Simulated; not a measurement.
# TiTe, one cell by several methods

```xyz
4
Lattice="3.6326 0.0000 0.0000 -1.8163 3.1459 0.0000 0.0000 0.0000 8.9364" Properties=species:S:1:pos:R:3 pbc="T T T"
Ti    0.0000    2.0973    0.3159
Ti    1.8163    1.0486    4.7841
Te    0.0000    2.0973    3.0442
Te    1.8163    1.0486    7.5124
```

Atoms are numbered in the order listed.

The structure comes from a relaxation in the same program, started in the wurtzite type, and has space group P6_3mc. Whether it is a known phase or the ground state wasn't checked.

No spin–orbit coupling, which matters for the heavy atoms here.

Methods: DFT, PBE, PAW with the program's default frozen-core files, scalar-relativistic; DFT, PBE, all-electron PAW with datasets made for the crystal, scalar-relativistic; DFT, PBE, all-electron LAPW, scalar-relativistic.

For PAW: a Γ-centred 8×8×5 k mesh, Fermi–Dirac smearing of 0.05 eV, cutoff 420 eV, no spin polarisation. The crystal-made all-electron datasets (AE datasets) take a cutoff of 240 eV at this cell. LAPW targets a basis error of 1 meV/atom. The runs share mesh, smearing and spin set-up. Plane-wave (PAW) pressures include the program's estimate of the Pulay term.

Stress and pressure are positive in compression.

No spin–orbit coupling: at heavy atoms the gradients can be off by tens of per cent for that reason.

In a metal, gradients converge slowly with the k mesh: the values move by tens of per cent from one mesh to another, at times in sign, so only the comparison on one mesh counts.

Levels count from the Fermi level.

| quantity | PAW | AE datasets | LAPW |
| --- | --- | --- | --- |
| pressure (GPa) | 0.00 | 0.00 | 0.00 |
| highest filled level at A (eV) | -0.407 | -0.407 | -0.407 |
| lowest empty level at A (eV) | 0.673 | 0.673 | 0.673 |
| highest filled level at Γ (eV) | -0.381 | -0.381 | -0.381 |
| lowest empty level at Γ (eV) | 0.571 | 0.571 | 0.571 |
| field gradient Vzz at Ti1 (10²¹ V/m²) | ? | -4.04 | – |
| field gradient Vzz at Te3 (10²¹ V/m²) | ? | ? | – |

(1) What belongs in the row "field gradient Vzz at Te3 (10²¹ V/m²)", column "PAW"?

(2) What belongs in the row "field gradient Vzz at Te3 (10²¹ V/m²)", column "AE datasets"?

(3) Fill in "PAW" for the row "field gradient Vzz at Ti1 (10²¹ V/m²)".

Answers

(1) -3.17.

(2) -3.65.

(3) -4.15.

Timing: 3 timed runs behind this (inputs of 4 atoms) needed 62 s to 2 min of wall time each, on one thread (processor not recorded). Launch command: `dft run input.yaml --threads 1 --pin off --max-ram 3072MiB --backend cpu --events-out ev --progress --plain --runs-dir out`. The program was a development build.
